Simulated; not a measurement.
Input and output of a single-point calculation on PtSSe as a Janus 1T monolayer (LC-ωPBE). The cell was relaxed beforehand with r2SCAN.

Input file:
```yaml
crystal:
  lattice:
    - [3.61956372, 0.0, 0.0]
    - [-1.80978186, 3.1346341321, 0.0]
    - [0.0, 0.0, 29.8735123864]
  atoms:
    - { symbol: Pt, position: [0.0, 0.0, 0.3026626539] }
    - { symbol: S, position: [0.3333333333, 0.6666666667, 0.343450373] }
    - { symbol: Se, position: [0.6666666667, 0.3333333333, 0.2576976684] }
  periodic: [true, true, false]
kpoints:
  mp_grid: { grid: [6, 6, 1] }
hamiltonian:
  xc: lc_wpbe
scf:
  occupations: { method: fixed }
  n_extra_bands: 4
output:
  forces: true
  stress: true
  eigenvalues: true
  write_density: true
  write_potential: true
  elf: true
  volumetric_format: npy
```

It took 35 s on 1 × NVIDIA H100 80GB HBM3 with 2 threads of AMD EPYC 7R13 Processor (Zen 3) (shared host), load about 2.3 per core; peak host memory 4.1 GiB.

What the program printed (shortened):
```
scf.n_extra_bands = 4 over 20 filled bands (N_el = 40.0): the run solves 24 bands
Functional definition: LC-wPBE
Crystal: 3 atoms, lattice volume = 338.945 Å³
Basis set: ecut = 420 eV, 6567 PW (Γ)
Symmetry: 6 space group operations
Space group: P3m1 (ITA 156)
k-points: 7 of 36 (time reversal used)
[warm-up without exact exchange]
SCF 1 stopped early in 4 iterations: F = -18895.241072 eV  dr2 = 2.49e-4
[exact exchange on]
Exchange kernel: α = 0.0000 at short range, 1.0000 at long range (ω = 0.7559 Å⁻¹), several ranges, Wigner–Seitz truncation, v(0) = 17870.0991 eV·Å³, q-mesh 6×6×1
preconditioner: auto → none  [insulator: Δε(μ)=6.481 eV  ℏωp=9.5 eV]
SCF 2 stopped early in 8 iterations: F = -18886.283652 eV  dr2 = 3.49e-5
hybrid outer 1: dexx = +3.591e-1 eV, tail = 2.08e-3 eV
SCF 3 converged in 9 iterations: F = -18886.289316 eV  dr2 = 9.40e-11
hybrid outer 2: dexx = +1.103e-4 eV, tail = 5.23e-6 eV, Δε = 7.67e-3 eV, ΔF = 4.04e-2 eV/Å
SCF 4 converged in 6 iterations: F = -18886.289331 eV  dr2 = 3.78e-10
hybrid outer 3: dexx = +1.856e-7 eV, tail = 2.48e-8 eV, Δε = 2.67e-4 eV, ΔF = 9.54e-4 eV/Å
SCF 5 converged in 2 iterations: F = -18886.289331 eV  dr2 = 2.02e-10
hybrid outer 4: dexx = +6.466e-10 eV, tail = 5.44e-10 eV, Δε = 9.14e-5 eV, ΔF = 1.51e-4 eV/Å
WARN: The output density's exchange-correlation potential varies sharply where the density is thin. Do not read a vacuum level from v_tot or v_xc, or from such a field of the output density. […]
hybrid SCF converged: 4 outer / 25 inner (+4 warm-up)
Free energy (F): -18886.289331 eV
Fermi energy:    -8.972070 eV
--- Per-component energies (eV) ---
  E_band       = -1543.710552
  E_kinetic    = 858.679061
  E_local      = -84800.825983
  E_nonlocal   = -369.237544
  E_hartree    = 41765.405635
  E_xc         = -295.100107
  E_vxc        = -338.412749
  E_exx        = -212.450527
  E_paw        = -11911.206497
  E_vpaw       = 0.175985
  E_ewald      = 36078.196427
  E_core_change = 0.250597
--- Forces (eV/Å), atoms counted from 1 ---
  atom   1  Pt      0.00000      0.00000    -0.10711
  atom   2  S       0.00000      0.00000    -0.68888
  atom   3  Se      0.00000      0.00000      0.79600
--- 2D stress c σ (N/m, compression-positive) ---
       -4.175957       0.000000       0.000000
        0.000000      -4.175957       0.000000
        0.000000       0.000000       0.000000
  P = ½ c Tr σ = -4.1760 N/m
--- Band table (eV; the first three rows and the last of 7) ---
  k-point 0: bands = […, -13.6466, -13.6466, -11.2974, -9.7865, -8.9721, -8.9721, -0.6160, -0.6160, -0.1560, 0.6377]
  k-point 1: bands = […, -14.0398, -13.8890, -12.0166, -9.6760, -9.2462, -9.2069, -2.1415, -0.9233, 0.2787, 1.1074]
  k-point 2: bands = […, -14.7839, -13.8307, -12.5754, -11.1372, -10.3397, -9.9382, -1.8612, -0.8901, 1.5211, 2.0144]
  k-point 6: bands = […, -13.9272, -13.7085, -13.4985, -11.9137, -11.0360, -10.8168, -2.0532, -1.4165, 3.5036, 4.7402]
```

The rows of the band table are 0: (0, 0, 0) = Γ, 1: (0, 1/6, 0), 2: (0, 1/3, 0), 6: (1/3, 1/3, 0) = K.

Planar averages along the third cell vector, from rho_z.tsv and v_z.tsv (valence density with its augmentation; electrostatic potential energy of an electron):
```csv
z (Å),ρ (e/Å³),v_es (eV)
2.84,0.0000,-0.43
4.03,0.0001,-0.44
4.78,0.0003,-0.44
5.53,0.0035,-0.50
6.12,0.0213,-0.85
6.87,0.1710,-4.64
7.62,1.6642,-9.25
8.36,0.6823,-14.03
9.11,1.4630,-19.29
9.86,0.5551,-13.44
10.61,0.3171,-9.13
11.35,0.0734,-0.91
11.95,0.0113,0.23
12.70,0.0010,0.42
13.44,0.0001,0.43
14.34,0.0000,0.43
```

The LC-ωPBE gap is indirect, 6.83 eV (Γ to Γ–M (0.33 of the way from Γ)), below the direct gap of 7.07 eV at Γ–M (0.33 of the way from Γ). Edges are sought over the mesh and the listed points. With the atoms held, the mean in-plane stress is -4.2 N/m (compression positive). (The program warns that its thresholds are loose for a hybrid's stress.) The largest force is 0.80 eV/Å.

Note: simulated data, non-magnetic, for a generated structure that need not be the stable one.

No spin-orbit coupling is included; it can move band edges with weight on the heavy atoms by tenths of an eV.

The meshes of the hybrids are coarse, so their gaps aren't converged to the digits shown.
